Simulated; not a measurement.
# LaBi: one input, then a changed one

The structure comes from a relaxation in the same program, started in the rocksalt type, and has space group Fm-3m. Whether it is a known phase or the ground state wasn't checked.

First run: DFT, PBE, all-electron LAPW, scalar-relativistic.

Command: `dft run input.yaml --threads 1 --pin off --max-ram 2048MiB --backend cpu --events-out ev --progress --plain --runs-dir out` The run took 16 s on 1 thread of Intel(R) Xeon(R) 6975P-C (Granite Rapids), with other jobs on the host, peak memory 0.45 GiB.

```yaml
crystal:
  lattice:
    - [0.0, 3.3297563112, 3.3297563112]
    - [3.3297563112, 0.0, 3.3297563112]
    - [3.3297563112, 3.3297563112, 0.0]
  atoms:
    - { symbol: La, position: [0.0, 0.0, 0.0] }
    - { symbol: Bi, position: [0.5, 0.5, 0.5] }
kpoints:
  mp_grid: { grid: [11, 11, 11] }
  band_path:
    path:
      - [0.0, 0.0, 0.0]
      - [0.5, 0.0, 0.5]
      - [0.625, 0.25, 0.625]
      - [0.375, 0.375, 0.75]
      - [0.0, 0.0, 0.0]
      - [0.5, 0.5, 0.5]
      - [0.5, 0.25, 0.75]
      - [0.5, 0.0, 0.5]
    npoints: 14
scf:
  occupations: { method: fermi_dirac, width: 0.05 }
hamiltonian:
  xc: pbe
  pseudopotentials: { kind: all_electron, lapw: { basis_error: 0.001 } }
output:
  forces: true
  stress: true
  eigenvalues: true
  populations: true
  dos: { projected: true, de: 0.2, e_range: [-14, 8] }
```

Result: converged; pressure 0.04 GPa; no gap on the k mesh; 10 SCF iterations.

No spin–orbit coupling, which matters for the heavy atoms here.

The input is then changed:

```diff
@@ -21,5 +21,6 @@
     npoints: 14
 scf:
-  occupations: { method: fermi_dirac, width: 0.05 }
+  occupations: { method: methfessel_paxton, width: 0.3 }
+  convergence: { dr2_threshold: 0.0001 }
 hamiltonian:
   xc: pbe
@@ -30,4 +31,3 @@
   eigenvalues: true
   populations: true
-  dos: { projected: true, de: 0.2, e_range: [-14, 8] }
```

Q: Predict the outcome of the changed run.

A: It converged; energy at zero smearing 0.0 meV/atom from the first run; pressure 0.05 GPa; no gap on the k mesh; 8 SCF iterations.

The results part of its log:

```
SCF 1 converged in 8 iterations: F = -816816.311133 eV  dr2 = 1.73e-6
NSCF: frozen V_eff on 99 k-points
SCF converged after 8 iterations
Stability not checked: this state was not tested for a lower state beside it, because cold or Methfessel-Paxton smearing, or corrected tetrahedra, fill the levels in a way that the test cannot read (fill_not_monotonic; see scf.lower_state_search)
Free energy (F): -816816.311133 eV
Harris-Foulkes:  -816816.311133 eV  (|F-HF|=3.26e-7)
Internal energy: -816816.316758 eV  (E = F + TS)
E sigma→0 (E₀):  -816816.312539 eV
Entropy (-TS):   0.005625 eV (2.812 meV/atom)
Fermi energy:    13.016222 eV
--- Per-component energies (eV) ---
  E_band       = -5108.419485
  E_kinetic    = 924863.017225
  E_xc         = -16356.718738
  E_electrostatic = -1725322.615245  (all electrons and nuclei)
  E_smearing   = 0.005625  (= −TS)
  E_closure    = 0.000000  (closes the sum)
  E_atoms      = -816805.463323  (free atoms, spherical and without spin; not in F)
  Σ components = -816816.311133   (vs F -816816.311133, Δ=0.00e0)
  Basis errors (estimates in eV, not in F): energy 3.8e-4 per atom: plane waves 3.4e-4 (1.8e-4 summed), levels above the bands 2.1e-22, relativity 5.6e-9, radial functions 3.9e-5, core shells 7.2e-10; eigenvalues (radial functions only) 1.4e-6; not estimated: angular momenta, meshes, grids; target (lapw.basis_error) 1.0e-3; muffin-tin radii La 1.611 Å, Bi 1.719 Å
--- Forces (eV/Å), atoms counted from 1 ---
  atom   1  La    -0.00000000     0.00000000     0.00000000
  atom   2  Bi     0.00000000    -0.00000000     0.00000000
  max |Σ_I F_I| component: 1.77e-30 eV/Å
--- Stress (GPa, compression-positive) ---
        0.046645       0.000000      -0.000000
        0.000000       0.046645       0.000000
       -0.000000       0.000000       0.046645
  P = ⅓ Tr σ = 0.0466 GPa (0.466 kbar)
--- Band table (eV; the first three rows and the last of 56) ---
  k-point 0: bands = ["-246.6914", "-180.2756", "-180.2756", "-180.2756", "-138.9887", "-134.1065", "-134.1065", "-134.1065", "-134.1054", "-134.1054", "-134.1054", "-134.1041", "-84.2767", "-84.2767", "-84.2767", "-84.2535", "-84.2535", "-77.2366", "-77.2366", "-77.2366", "-19.8508", "-8.6601", "-8.6601", "-8.6140", "-8.6140", "-8.6140", "-3.4756", "-3.4756", "-3.4756", "2.6422", "13.2114", "13.2114", "13.2114", "14.2166", "14.2166", "14.2166", "14.6407", "14.9274", "14.9274", "14.9589"]
  k-point 1: bands = ["-246.6914", "-180.2756", "-180.2756", "-180.2756", "-138.9887", "-134.1065", "-134.1065", "-134.1065", "-134.1054", "-134.1054", "-134.1054", "-134.1041", "-84.2767", "-84.2767", "-84.2767", "-84.2535", "-84.2535", "-77.2366", "-77.2366", "-77.2366", "-19.8497", "-8.6613", "-8.6613", "-8.6139", "-8.6136", "-8.6136", "-3.4997", "-3.4734", "-3.4734", "2.7105", "12.6749", "12.9403", "12.9403", "14.2140", "14.2989", "14.2989", "14.7264", "14.8982", "14.8982", "14.9597"]
  k-point 2: bands = ["-246.6914", "-180.2756", "-180.2756", "-180.2756", "-138.9887", "-134.1065", "-134.1065", "-134.1065", "-134.1054", "-134.1054", "-134.1054", "-134.1041", "-84.2767", "-84.2767", "-84.2767", "-84.2535", "-84.2535", "-77.2366", "-77.2366", "-77.2366", "-19.8470", "-8.6645", "-8.6645", "-8.6139", "-8.6126", "-8.6126", "-3.5625", "-3.4672", "-3.4672", "2.8971", "11.7383", "12.4294", "12.4294", "14.2030", "14.4708", "14.4708", "14.8365", "14.8907", "14.8907", "14.9619"]
  k-point 55: bands = ["-246.6914", "-180.2756", "-180.2756", "-180.2756", "-138.9887", "-134.1065", "-134.1065", "-134.1065", "-134.1054", "-134.1054", "-134.1054", "-134.1041", "-84.2767", "-84.2767", "-84.2767", "-84.2535", "-84.2535", "-77.2366", "-77.2366", "-77.2366", "-19.8354", "-8.6681", "-8.6526", "-8.6120", "-8.6103", "-8.6046", "-3.6082", "-3.6074", "-3.5338", "3.2642", "11.1588", "11.5172", "11.6672", "14.4104", "14.5817", "14.8104", "14.8231", "14.8837", "14.9237", "14.9541"]
--- Löwdin populations: 2 sites ---
  site symbol       q [e]
     0     La     56.5731
     1     Bi     83.4020
  spilling = 0.000178 (of n_electrons = 140.000000)
```
